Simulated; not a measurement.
Here is an unrelaxed guess for TiAl2N3.

```cif
data_structure
_symmetry_space_group_name_H-M 'P-3m1'
_symmetry_Int_Tables_number 164
_cell_length_a 3.3018
_cell_length_b 3.3018
_cell_length_c 8.0877
_cell_angle_alpha 90.000
_cell_angle_beta 90.000
_cell_angle_gamma 120.000
_cell_volume 76.36
loop_
_atom_site_label
_atom_site_type_symbol
_atom_site_symmetry_multiplicity
_atom_site_Wyckoff_symbol
_atom_site_fract_x
_atom_site_fract_y
_atom_site_fract_z
_atom_site_occupancy
Ti1 Ti 1 a 0.00000 0.00000 0.00000 1
Al1 Al 2 d 0.66667 0.33333 0.33333 1
N1 N 2 d 0.33333 0.66667 0.16667 1
N2 N 1 b 0.00000 0.00000 0.50000 1
```

Level of theory: DFT PBE, scalar-relativistic, plane waves, PAW. Plane waves to 420 eV, a k mesh through Γ of 6×6×2 on the computed 6-atom cell and Gaussian smearing (0.10 eV); collinear spin from starting moments 1.0 0.0 0.0 0.0 0.0 0.0 μB.

The zero of energy is the elements' standard structures at the same level (N₂ as a molecule); no fitted shifts are applied.

Question: Estimate its pressure, forces and energy as it stands.

Answer: The pressure is -41.4 GPa (the mean over three directions, positive in compression), the largest force is 0.63 eV/Å, and the energy is −0.56 eV/atom against the elements. The shortest distance is 2.33 Å.

Question: Is it a good guess?

Answer: A rough one: relaxing gains about 0.73 eV/atom (the start's value is from the coarse mesh, so the gain is rough) in 16 ionic steps and ends at −1.29 eV/atom on the finer mesh. The symmetry stays P-3m1 (No. 164). The volume per atom shrinks by 30.4 %, from 12.7 to 8.9 Å³. The shortest distance goes from 2.33 Å (Al–N and Ti–N) to 2.03 Å (Al–N). Conventional cell: a = 2.906 Å, c = 7.266 Å. Ti has 6 N at 2.13 Å, 6 Ti at 2.91 Å and 6 Al at 2.97 Å; Al is surrounded by 6 N at 2.03–2.05 Å, 9 Al at 2.89–2.91 Å and 3 Ti at 2.97 Å; N on a site of symmetry 3m is surrounded by 3 Al at 2.03 Å and 3 Ti at 2.13 Å; 1 more site not described.

The last run used a 12×12×6 mesh (in the run's order of axes) for its 6-atom cell and Gaussian smearing of 0.10 eV. The relaxation can't lower the symmetry of the start, and the grade says only how near the guess is to its own end. Symmetry constrained the relaxation, so the result can be a saddle point.

Wall times with 6 atoms in the input, where recorded: PBE single point, 5.1 s; PBE cell relaxation (3 runs), 4.5 to 46 s each. They ran on one thread of Intel Xeon Platinum 8259CL (Skylake/Cascade Lake). Launch command: `dft run input.yaml --threads 1 --pin off --max-ram 2560MiB --backend cpu --events-out ev --progress --plain --runs-dir out`. The times give a sense of scale, and aren't a controlled comparison. The hosts were shared, so the times are rough. The program was a development build.
